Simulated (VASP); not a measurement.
Write the native input for VASP 6.6.1 that does the following.

- Task: single point
- Functional: PBE
- Dispersion: D3(BJ)
- Potentials or basis: VASP PAW PBE potentials, release 64 (Sb)
- Cutoff: 520 eV
- k mesh: 6 × 6 × 1
- Occupations: gaussian, width 0.1 eV
- Spin: no spin polarisation
- Dipole correction: yes
- Further INCAR settings: ALGO = Normal; EDIFF = 1e-06; NBANDS = 12

The structure of Sb lies in POSCAR:

```
Sb
1.0
    3.2627654454      0.0000000000      0.0000000000
    0.0000000000      3.0329469345      0.0000000000
    0.0000000000      0.0000000000     31.3600000000
Sb
2
Direct
    0.0000000000      0.0000000000      0.2448634425
    0.5000000000      0.0000000000      0.3291161494
```

The cell was built by a generator and needn't be a form met in nature.

One way to write it, as run:

INCAR

```
SYSTEM = Sb
PREC     = Accurate       ! precision mode
ENCUT    = 520            ! plane-wave cutoff, eV
EDIFF    = 1E-6           ! SCF threshold, eV
ISMEAR   = 0              ! smearing method
SIGMA    = 0.1            ! smearing width, eV
LREAL    = .False.        ! projectors in reciprocal space
LASPH    = .True.         ! aspherical terms in the spheres
NELM     = 80             ! most SCF steps
ALGO     = Normal         ! electronic algorithm
ISIF     = 2              ! what is computed and relaxed
LWAVE    = .False.        ! write WAVECAR
LCHARG   = .False.        ! write CHGCAR
LDIPOL   = .True.       
IDIPOL   = 3            
DIPOL    = 0.5 0.5 0.287
GGA      = PE             ! functional
IVDW     = 12             ! dispersion correction
NBANDS   = 12             ! bands
```

KPOINTS

```
Automatic mesh
0
Gamma
  6 6 1
  0 0 0
```

Potentials or basis: VASP PAW PBE potentials, release 64 (Sb).

Launch:

```console
$ cat potpaw_PBE.64/Sb/POTCAR > POTCAR
$ mpirun -np 1 vasp_std > vasp.out
```

It gave:

- Largest force: 0.031 eV/Å
- Band gap on the k mesh: none (metal or under the smearing width)
- Dispersion energy per atom: -0.317 eV

Wall time 45 s on 1 thread of AMD EPYC 9R45 (Zen 5) (shared host), peak memory 0.35 GiB.
